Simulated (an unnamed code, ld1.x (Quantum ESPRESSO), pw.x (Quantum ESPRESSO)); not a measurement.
From atom to crystal: PAW potential for boron

ld1.x (Quantum ESPRESSO) 7.5 input, shortened:

```
&input
   title='B', zed=5., rel=1, dft='PW', iswitch=3,
   config='[He] 2s1 2p0 3d-2'
 /
 &inputp
   pseudotype=3, lpaw=.true., tm=.true., lloc=-1, rcloc=1.55,
   nlcc=.true., rcore=0.85,
   which_augfun='BESSEL', rmatch_augfun=1.35
 /
5
2S  1  0   1.00   0.00  1.20  1.65  0.0
2S  1  0   0.00  -1.90  1.20  1.65  0.0
2P  2  1   0.00   0.00  2.20  2.40  0.0
2P  2  1   0.00  -1.50  2.20  2.40  0.0
3D  3  2  -2.00   0.20  1.50  1.85  0.0
 &test
   configts(1)='2s1 2p0'
 /
```

Crystal test: sc B in pw.x 7.5, no spin, 17³ k-points, Fermi–Dirac smearing 0.01 Ry, cutoffs 40/320 Ry. The lattice is a test structure that the element need not adopt, and mesh and smearing are coarse.

pw.x input:

```
&control
  calculation='scf', prefix='x', pseudo_dir='./', outdir='./tmp', tstress=.true., disk_io='low'
/
&system
  ibrav=0, nat=1, ntyp=1, ecutwfc=40, ecutrho=320, nbnd=8,
  occupations='smearing', smearing='fd', degauss=0.01
/
&electrons
  conv_thr=1e-09, mixing_beta=0.4, electron_maxstep=70
/
ATOMIC_SPECIES
B 1.0 B.UPF
CELL_PARAMETERS angstrom
  1.86807221 0.00000000 0.00000000
  0.00000000 1.86807221 0.00000000
  0.00000000 0.00000000 1.86807221
ATOMIC_POSITIONS crystal
B 0.0000 0.0000 0.0000
K_POINTS automatic
17 17 17 0 0 0
```

```bash
pw.x < B.scf.in > B.scf.out
```

Question: How does the run end?

Answer: It converges; the pressure is 1.16 GPa against -1.14 GPa from all-electron LAPW. The largest radius (2.40 bohr) exceeds half the bond length (1.77 bohr), so the spheres overlap, which is one possible source of error among others. The log shows:

```
Message from routine setup:
     using ibrav=0 with symmetry is DISCOURAGED, use correct ibrav instead
     lattice parameter (alat)  =       3.5301  a.u.
     unit-cell volume          =      43.9924 (a.u.)^3
     number of electrons       =         3.00
     number of Kohn-Sham states=            8
     kinetic-energy cutoff     =      40.0000  Ry
     charge density cutoff     =     320.0000  Ry
     scf convergence threshold =      1.0E-09
     Exchange-correlation= SLA  PW   NOGX NOGC
     number of k points=   165  Fermi-Dirac smearing, width (Ry)=  0.0100
     iteration #  1     ecut=    40.00 Ry     beta= 0.40
     total energy              =     -10.88542472 Ry
     estimated scf accuracy    <       0.02234224 Ry
     iteration #  2     ecut=    40.00 Ry     beta= 0.40
     total energy              =     -10.90276619 Ry
     estimated scf accuracy    <       0.00712729 Ry
     iteration #  3     ecut=    40.00 Ry     beta= 0.40
     total energy              =     -10.90387905 Ry
     estimated scf accuracy    <       0.00020777 Ry
     iteration #  4     ecut=    40.00 Ry     beta= 0.40
     total energy              =     -10.90388671 Ry
     estimated scf accuracy    <       0.00000030 Ry
     iteration #  5     ecut=    40.00 Ry     beta= 0.40
     the Fermi energy is    10.4229 ev
!    total energy              =     -10.90388680 Ry
     estimated scf accuracy    <          9.6E-10 Ry
     smearing contrib. (-TS)   =      -0.00135162 Ry
     The total energy is F=E-TS. E is the sum of the following terms:
     one-electron contribution =       3.95171652 Ry
     hartree contribution      =       0.09678892 Ry
     xc contribution           =      -2.46985301 Ry
     ewald contribution        =      -7.23360608 Ry
     one-center paw contrib.   =      -5.24758154 Ry
     convergence has been achieved in   5 iterations
          total   stress  (Ry/bohr**3)                   (kbar)     P=       11.62
```

One of the runs behind this took 1.6 s (wall time) on one thread of Arm Neoverse V2. The host was shared, so the time is rough.
